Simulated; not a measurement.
# Structures of Zr$_{2}$Al$_{3}$: which is lowest?

Plane-wave DFT with scalar-relativistic PAW potentials, cutoff 420 eV, Γ-centred meshes chosen by cell and gap, Gaussian smearing with energies taken to zero width. Every cell was relaxed (cell and atoms) in a run of its own, within the symmetry of its start. Functional: PBE.

Relaxed structures (starts from databases or built by putting these elements on another compound's sites):
A. R-3m, 5 atoms in the computed cell, a = 4.518 Å, c = 16.206 Å; sites (symmetry × multiplicity) Zr 3m × 6, Al -3m × 3 + 3m × 6; start: built
B. R-3c, 10 atoms in the computed cell, a = 5.035 Å, c = 29.478 Å; sites (symmetry × multiplicity) Zr 3. × 12, Al .2 × 18; start: built
C. P-3m1, 5 atoms in the computed cell, a = 4.638 Å, c = 5.795 Å; sites (symmetry × multiplicity) Zr 3m. × 2, Al -3m. × 1 + 3m. × 2; start: built

Q: Rank them by energy. Could pressure change the order?

A:
| structure | group | E − E(lowest) (meV/atom) | V (Å³/atom) | gap on mesh (eV) |
| --- | --- | --- | --- | --- |
| A | R-3m | 0.0 | 19.10 | 0.00 |
| C | P-3m1 | 265 | 21.59 | 0.00 |
| B | R-3c | 539 | 21.57 | 0.00 |

A is lowest, 265 meV/atom under C. The lowest is also the densest of these, so pressure wouldn't bring one of the others in at first order. Other structures may lie lower than all of these, and vibrations aren't counted.

Cost: 3 timed runs behind this (PBE cell relaxation; inputs of 5 to 10 atoms) needed 54 s to 3.7 min of wall time each, on one thread of Intel Xeon 6975P-C (Granite Rapids) or Intel Xeon at 2.8 GHz (Skylake/Cascade Lake). Launch command: `dft run input.yaml --threads 1 --pin off --max-ram 2560MiB --backend cpu --events-out ev --progress --plain --runs-dir out`. The hosts were shared, and the program was a development build.
